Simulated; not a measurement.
# GdAl5Ni2 (element-swapped structure): how the settings move a single-point run

Question: which choices in the input matter for GdAl5Ni2 (element-swapped structure)?

Program: an electronic-structure code. Level of theory: reference: DFT r2SCAN, plane waves, PAW, scalar-relativistic, collinear spin. These are calculated values, not measurements.

**1. The starting structure**

It takes space group Immm (No. 71, orthorhombic). The conventional cell has a = 4.012 Å, b = 7.048 Å, c = 9.624 Å, α = 90.00°, β = 90.00°, γ = 90.00°. Around Gd (site symmetry mmm) lie 4 Ni at 3.23 Å and 14 Al at 3.34 to 3.55 Å. Around Ni (site symmetry mm2) lie 7 Al at 2.28 to 2.53 Å. Al (site symmetry m) is surrounded by 3 Ni at 2.40 to 2.53 Å and 5 Al at 2.68 to 2.85 Å. Al (site symmetry mmm) has 2 Ni at 2.28 Å as nearest neighbours.

As a file:

```cif
data_structure
_symmetry_space_group_name_H-M 'P 1'
_symmetry_Int_Tables_number 1
_cell_length_a 4.0121
_cell_length_b 6.2928
_cell_length_c 6.2928
_cell_angle_alpha 111.883
_cell_angle_beta 108.590
_cell_angle_gamma 71.410
_cell_volume 136.08
loop_
_atom_site_label
_atom_site_type_symbol
_atom_site_fract_x
_atom_site_fract_y
_atom_site_fract_z
_atom_site_occupancy
Gd1 Gd 0.00000 0.00000 0.00000 1
Ni1 Ni 0.76290 0.73710 0.26290 1
Ni2 Ni 0.23710 0.26290 0.73710 1
Al1 Al 0.34130 0.84860 0.53120 1
Al2 Al 0.65870 0.15140 0.46880 1
Al3 Al 0.65870 0.53120 0.84860 1
Al4 Al 0.34130 0.46880 0.15140 1
Al5 Al 0.00000 0.50000 0.50000 1
```

**2. Baseline**

input.yaml

```yaml
crystal:
  lattice:
    - [0.0, 0.0, 4.01212168]
    - [3.52418768, -4.81193049, 2.00606084]
    - [3.52418768, 4.81193049, -2.00606084]
  atoms:
    - { symbol: Gd, position: [0.0, 0.0, 0.0], spin: 7.1 }
    - { symbol: Ni, position: [0.7629, 0.7371, 0.2629] }
    - { symbol: Ni, position: [0.2371, 0.2629, 0.7371] }
    - { symbol: Al, position: [0.3413, 0.8486, 0.5312] }
    - { symbol: Al, position: [0.6587, 0.1514, 0.4688] }
    - { symbol: Al, position: [0.6587, 0.5312, 0.8486] }
    - { symbol: Al, position: [0.3413, 0.4688, 0.1514] }
    - { symbol: Al, position: [0.0, 0.5, 0.5] }
kpoints:
  mp_grid: { grid: [5, 5, 5], shift: [0, 0, 0] }
magnetization:
  spin_polarized: true
scf:
  occupations: { method: fermi_dirac }
hamiltonian:
  pseudopotentials: { kind: paw }
  xc: r2scan
basis:
  ecutwfc: 500
output:
  forces: true
  stress: true
  eigenvalues: true
```

The run is started by

```sh
dft run input.yaml --threads 1 --pin off --max-ram 2560MiB --backend cpu --events-out ev --progress --plain --runs-dir out
```

Standard output (excerpt; [...] marks lines left out):

```text
Warning: RAYON_NUM_THREADS=1 ignored (pool sized by the plan → 1); use --threads N
[...]
Pseudopotentials: kind: paw
Pseudopotential: Gd, paw, valence charge 18, recommended cutoff 500 eV (meta_gga), Gd.paw
Pseudopotential: Ni, paw, valence charge 18, recommended cutoff 500 eV (meta_gga), Ni.paw
Pseudopotential: Al, paw, valence charge 3, recommended cutoff 500 eV (meta_gga), Al.paw
Functional definition: r2SCAN
[...]
Crystal: 8 atoms, lattice volume = 136.076 Å³
Basis set: ecut = 500 eV, 3483 PW (Γ), exchange–correlation on 120×192×192 points (64 copies of the dense FFT grid, shifted against one another)
Bands: 47, of which v1, the nominal top of the filled ones, is band 35 counted from 1 (34 counted from 0)
Symmetry: 8 space group operations
Space group: Immm (ITA 71), of the structure as read, at distance tolerance 5.1e-5 Å
Magnetic group: BNS 71.533 (UNI 631), of the structure as read, at distance tolerance 5.1e-5 Å
k-points: 27 of 125
[...]
Starting moments: Σ|m| = 7.1 μB on 1 of 8 sites
[...]
SCF iter   1: F=—  HF=-23740.913559 eV  |F-HF|=—  |Δ(HF+E_count)|=         —  Δρ=3.33e-2 (↑3.01e-2 ↓3.33e-2)  dr2=3.22e0  dr2_τ=3.51e-2  dr2_m=2.06e-1  M=6.942 μB ∫|m|=7.165 μB  β_m=1.00  ethr=3.10e-3  ⟨swp⟩=8.0  Hψ=11396  notcnv=0
[...]
spin=Collinear: Kerker preconditioning applied to the charge; magnetization (m = ρ↑ − ρ↓) channel mixes plain (no charge-response kernel on spin).
[...]
SCF iter  19: F=-23743.649630 eV  HF=-23743.649630 eV  |F-HF|=7.39e-10  |Δ(HF+E_count)|=   1.90e-8  Δρ=1.69e-6 (↑1.24e-6 ↓1.69e-6)  dr2=9.20e-9  dr2_τ=5.81e-11  dr2_m=2.45e-10  M=7.140 μB ∫|m|=7.516 μB  ethr=3.29e-11  ⟨swp⟩=6.9  Hψ=8421  notcnv=0
[...]
this state was not tested for a lower state beside it, because the mixer in use, unlike msr1, does not test its closes by its own steps (another_mixer; see scf.mixing.algorithm and scf.lower_state_search)
SCF converged after 19 iterations
Magnetization: 7.1401 μB (38.0700 up, 30.9300 down)
Absolute magnetization: 7.5270 μB (∫|ρ↑−ρ↓|, with the PAW one-centre terms)
Spin contamination: 0.0838 ħ² per cell (⟨S²⟩ above its minimum at these occupations)
[...]
Free energy (F): -23743.649630 eV
[...]
E sigma→0 (E₀):  -23743.618554 eV
Entropy (-TS):   -0.062152 eV (-7.769 meV/atom)
Fermi energy:    10.445816 eV
[...]
--- Forces (eV/Å), atoms counted from 1 ---
  atom   1  Gd    -0.00000000     0.00000000     0.00000000
  atom   2  Ni     0.00000000    -0.12697865    -0.00000000
  atom   3  Ni    -0.00000000     0.12697865     0.00000000
  atom   4  Al     0.03860315    -0.08021725     0.00000000
  atom   5  Al    -0.03860315     0.08021725    -0.00000000
  atom   6  Al     0.03860315     0.08021725    -0.00000000
  atom   7  Al    -0.03860315    -0.08021725     0.00000000
  atom   8  Al     0.00000000     0.00000000     0.00000000
[...]
--- Stress (GPa, compression-positive) ---
       -3.950396      -0.000000       0.000000
       -0.000000      -4.439000       0.000000
        0.000000       0.000000      -4.679319
  P = ⅓ Tr σ = -4.3562 GPa (-43.562 kbar)
--- Band table (eV; the first three rows and the last of 54) ---
[...]
```

It took 87 s on 1 thread of Arm Neoverse V2, shared host; peak memory 0.93 GiB.

**3. Changing settings: xc_grid 3**

input.yaml, as its differences from that of step 2:

```diff
@@ -25,2 +25,3 @@
   ecutwfc: 500
+  xc_grid: 3
 output:
@@ -29 +30,5 @@
   eigenvalues: true
+  write_density: true
+  write_potential: true
+  elf: true
+  volumetric_format: npy
```

The run is started by

```sh
dft run input.yaml --threads 1 --pin off --max-ram 2560MiB --backend cpu --events-out ev --progress --plain --runs-dir out
```

Standard output (excerpt; [...] marks lines left out):

```text
Warning: RAYON_NUM_THREADS=1 ignored (pool sized by the plan → 1); use --threads N
[...]
[... 5 set-up lines as earlier in the session ...]
[...]
Crystal: 8 atoms, lattice volume = 136.076 Å³
Basis set: ecut = 500 eV, 3483 PW (Γ), exchange–correlation on 90×144×144 points (27 copies of the dense FFT grid, shifted against one another)
Bands: 47, of which v1, the nominal top of the filled ones, is band 35 counted from 1 (34 counted from 0)
[... 2 set-up lines as earlier in the session ...]
[...]
Spin contamination: 0.0838 ħ² per cell (⟨S²⟩ above its minimum at these occupations)
[...]
Free energy (F): -23743.649623 eV
[...]
E sigma→0 (E₀):  -23743.618547 eV
Entropy (-TS):   -0.062152 eV (-7.769 meV/atom)
Fermi energy:    10.445817 eV
[...]
--- Forces (eV/Å), atoms counted from 1 ---
  atom   1  Gd    -0.00000000     0.00000000     0.00000000
  atom   2  Ni     0.00000000    -0.12697964    -0.00000000
  atom   3  Ni    -0.00000000     0.12697964     0.00000000
  atom   4  Al     0.03859530    -0.08021043     0.00000000
  atom   5  Al    -0.03859530     0.08021043    -0.00000000
  atom   6  Al     0.03859530     0.08021043    -0.00000000
  atom   7  Al    -0.03859530    -0.08021043     0.00000000
  atom   8  Al     0.00000000     0.00000000     0.00000000
[...]
--- Stress (GPa, compression-positive) ---
       -3.950381      -0.000000       0.000000
       -0.000000      -4.438998       0.000000
        0.000000       0.000000      -4.679303
  P = ⅓ Tr σ = -4.3562 GPa (-43.562 kbar)
--- Band table (eV; the first three rows and the last of 54) ---
[...]
```

Run time: 92 s. Hardware: 1 thread of Arm Neoverse V2, shared host; peak memory 0.78 GiB.

Changing the numerical grids leaves the energy as it was (0.0 meV/atom).

**4. Variant: chi_scale 0.3**

input.yaml, as its differences from that of step 2:

```diff
@@ -20,2 +20,3 @@
   occupations: { method: fermi_dirac }
+  initial_density: { chi_scale: 0.3 }
 hamiltonian:
@@ -29 +30,5 @@
   eigenvalues: true
+  write_density: true
+  write_potential: true
+  elf: true
+  volumetric_format: npy
```

The run is started by

```sh
dft run input.yaml --threads 1 --pin off --max-ram 2560MiB --backend cpu --events-out ev --progress --plain --runs-dir out
```

Standard output (excerpt; [...] marks lines left out):

```text
Warning: RAYON_NUM_THREADS=1 ignored (pool sized by the plan → 1); use --threads N
[...]
[... 5 set-up lines as earlier in the session ...]
[...]
Crystal: 8 atoms, lattice volume = 136.076 Å³
Basis set: ecut = 500 eV, 3483 PW (Γ), exchange–correlation on 120×192×192 points (64 copies of the dense FFT grid, shifted against one another)
Bands: 47, of which v1, the nominal top of the filled ones, is band 35 counted from 1 (34 counted from 0)
[... 2 set-up lines as earlier in the session ...]
[...]
Spin contamination: 0.0838 ħ² per cell (⟨S²⟩ above its minimum at these occupations)
[...]
Free energy (F): -23743.649630 eV
[...]
E sigma→0 (E₀):  -23743.618554 eV
Entropy (-TS):   -0.062151 eV (-7.769 meV/atom)
Fermi energy:    10.445827 eV
[...]
--- Forces (eV/Å), atoms counted from 1 ---
  atom   1  Gd    -0.00000000     0.00000000     0.00000000
  atom   2  Ni     0.00000000    -0.12695348    -0.00000000
  atom   3  Ni    -0.00000000     0.12695348     0.00000000
  atom   4  Al     0.03859369    -0.08021627     0.00000000
  atom   5  Al    -0.03859369     0.08021627    -0.00000000
  atom   6  Al     0.03859369     0.08021627    -0.00000000
  atom   7  Al    -0.03859369    -0.08021627     0.00000000
  atom   8  Al     0.00000000     0.00000000     0.00000000
[...]
--- Stress (GPa, compression-positive) ---
       -3.950170      -0.000000       0.000000
       -0.000000      -4.438850       0.000000
        0.000000       0.000000      -4.679222
  P = ⅓ Tr σ = -4.3561 GPa (-43.561 kbar)
--- Band table (eV; the first three rows and the last of 54) ---
[...]
```

Run time: 1.8 min. Hardware: 1 thread of Arm Neoverse V2, shared host; peak memory 0.93 GiB.

Same state: the changed start leaves the energy within 0.5 meV/atom.

**5. Changed: eigensolver.kind davidson, basis.precision f64**

input.yaml, as its differences from that of step 2:

```diff
@@ -20,2 +20,3 @@
   occupations: { method: fermi_dirac }
+  eigensolver: { kind: davidson }
 hamiltonian:
@@ -25,2 +26,3 @@
   ecutwfc: 500
+  precision: f64
 output:
```

The run is started by

```sh
dft run input.yaml --threads 1 --pin off --max-ram 2560MiB --backend cpu --events-out ev --progress --plain --runs-dir out
```

Standard output (excerpt; [...] marks lines left out):

```text
Warning: RAYON_NUM_THREADS=1 ignored (pool sized by the plan → 1); use --threads N
[...]
[... 5 set-up lines as earlier in the session ...]
[...]
Crystal: 8 atoms, lattice volume = 136.076 Å³
Basis set: ecut = 500 eV, 3483 PW (Γ), exchange–correlation on 120×192×192 points (64 copies of the dense FFT grid, shifted against one another)
Bands: 47, of which v1, the nominal top of the filled ones, is band 35 counted from 1 (34 counted from 0)
[... 2 set-up lines as earlier in the session ...]
[...]
Spin contamination: 0.0838 ħ² per cell (⟨S²⟩ above its minimum at these occupations)
[...]
Free energy (F): -23743.649630 eV
[...]
E sigma→0 (E₀):  -23743.618555 eV
Entropy (-TS):   -0.062150 eV (-7.769 meV/atom)
Fermi energy:    10.445800 eV
[...]
--- Forces (eV/Å), atoms counted from 1 ---
  atom   1  Gd    -0.00000000     0.00000000    -0.00000000
  atom   2  Ni     0.00000000    -0.12698922    -0.00000000
  atom   3  Ni    -0.00000000     0.12698922     0.00000000
  atom   4  Al     0.03860159    -0.08021598     0.00000000
  atom   5  Al    -0.03860159     0.08021598    -0.00000000
  atom   6  Al     0.03860159     0.08021598    -0.00000000
  atom   7  Al    -0.03860159    -0.08021598     0.00000000
  atom   8  Al     0.00000000     0.00000000     0.00000000
[...]
--- Stress (GPa, compression-positive) ---
       -3.950057      -0.000000       0.000000
       -0.000000      -4.438793       0.000000
        0.000000       0.000000      -4.679029
  P = ⅓ Tr σ = -4.3560 GPa (-43.560 kbar)
--- Band table (eV; the first three rows and the last of 54) ---
[...]
```

Run time: 2 min. Hardware: 1 thread of Arm Neoverse V2, shared host; peak memory 0.94 GiB.

Same state: the changed solver and arithmetic precision leaves the energy within 0.5 meV/atom. Cost: 20 SCF cycles against 19, 2 min against 87 s.

**6. All runs together**

| run | ending | energy change | pressure (GPa) | abs. moment (μB) | force (eV/Å) | cycles | time |
| --- | --- | --- | --- | --- | --- | --- | --- |
| reference | converged | 0 | -4.4 | 7.53 | 0.13 | 19 | 87 s |
| 1: xc_grid 3 | converged | 0.0 meV/atom | -4.4 | 7.53 | 0.13 | 19 | 92 s |
| 2: chi_scale 0.3 | converged | 0.0 meV/atom | -4.4 | 7.53 | 0.13 | 20 | 1.8 min |
| 3: eigensolver.kind davidson, basis.precision f64 | converged | 0.0 meV/atom | -4.4 | 7.53 | 0.13 | 20 | 2 min |

Times don't compare one to one where runs were asked for different outputs or read a saved state (see the inputs); cycles may leave out searches for a lower state.

Residual by cycle in the longest SCF loop of each run; runs are numbered as in the table. The quantity is the density residual dr2, in eV.

| cycle | reference | run 1 | run 2 | run 3 |
| --- | --- | --- | --- | --- |
| 1 | 3.22 | 3.22 | 55.9 | 4.2 |
| 3 | 2.32 | 2.32 | 2.81 | 2.68 |
| 4 | 0.579 | 0.579 | 1.31 | 0.434 |
| 6 | 0.0863 | 0.0863 | 0.09 | 0.0506 |
| 8 | 0.0284 | 0.0284 | 0.0484 | 0.0409 |
| 10 | 0.00171 | 0.00171 | 0.00442 | 0.00323 |
| 11 | 1.5e-4 | 1.5e-4 | 3.8e-4 | 3.7e-4 |
| 13 | 2.8e-6 | 2.8e-6 | 1.9e-4 | 2.4e-5 |
| 15 | 1.1e-6 | 1.1e-6 | 4.6e-5 | 4.3e-6 |
| 17 | 1.3e-7 | 1.3e-7 | 2.1e-6 | 3.0e-7 |
| 18 | 2.3e-8 | 2.3e-8 | 1.7e-7 | 9.0e-7 |
| 20 | - | - | 8.8e-9 | 5.3e-8 |

Of the converged runs whose energies compare with the reference's, none moves it noticeably.

The reference has limits of its own: its f shells have neither a U nor exact exchange and are poorly placed; its magnetic state comes from one start and may not be the lowest; the structure is made up and not relaxed.
